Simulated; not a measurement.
TiO: reading a single point

```xyz
2
Lattice="0.0000 2.3009 2.3009 2.3009 0.0000 2.3009 2.3009 2.3009 0.0000" Properties=species:S:1:pos:R:3 pbc="T T T"
Ti    0.0000    0.0000    0.0000
O     2.3009    2.3009    2.3009
```

Single point with PBE, collinear spin. Cutoff 420 eV, PAW datasets, 9×9×9 Γ-centred k mesh, fermi-dirac filling (width 0.1 eV).

The state carries no moments; the state need not be the lowest.

Problem. What happens at the Fermi level?

Solution. It is a metal, with about 1.6 states/eV a cell as the mean within 0.25 eV of the Fermi level, mostly Ti d (88 %).

Problem. Which element gives electrons and which takes them?

Solution. Bader charges in e: Ti +1.52, O -1.52. In the mean Ti gives up most and O takes most.

Problem. Describe some of the short contacts.

Solution. Ti–O at 2.30 Å: least valence density 0.28 e/Å³ and ELF 0.06 there. Both are smooth PAW fields, read partly inside the augmentation spheres.

Problem. Is the cell too large or too small?

Solution. The pressure is -29.0 GPa (compression positive), so with the atoms held at these fractions the cell would first shrink.

Problem. Is it stable against the elements?

Solution. -2.01 eV an atom against the elements' usual phases (free molecules for gases, crystals otherwise, with no correction for O₂ or N₂), so it is bound against them; other compounds may still compete. Relaxing would lower it.

Origin: a known structure type with other elements, at an estimated volume, so it need not be a known compound. Caveats: correlation that this level lacks may open a gap in such a compound; atoms or cell far from equilibrium.

Cost: the run behind this (2 atoms in its input) needed 11 s of wall time on one thread (processor not recorded). The program was a development build.
